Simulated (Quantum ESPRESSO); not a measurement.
A Quantum ESPRESSO 7.5 run (LDA) on a crystal of composition MoS2 lists these optical modes at the zone centre:

```
symmetry  cm⁻¹  components     active in
     E''   284           2         Raman
      E'   381           2  IR and Raman
     A'1   409           1         Raman
    A''2   468           1            IR
```

Question: How many atoms does the primitive cell hold, does the slab have a centre of inversion, and what is its point group?

Answer: 6 optical and 3 acoustic modes make 3 atoms. No label carries g or u, so there is no centre of inversion. The point group is -6m2 (space group P-6m2, No. 187).

The cell:

```
Mo S
1.0
     3.19000    0.00000    0.00000
    -1.59500    2.76262    0.00000
     0.00000    0.00000   20.00000
Mo S
1 2
Cartesian
  0.0000 1.8417 10.0000
  1.5950 0.9209 11.5290
  1.5950 0.9209 8.4710
```

Caveat: on a mesh that holds Γ this program's dielectric tensor can be off by some percent beyond the error of the mesh.

The LDA phonon run behind this needed 49 min on one thread of AMD EPYC 7571. The host was shared with other jobs, which can slow a run.
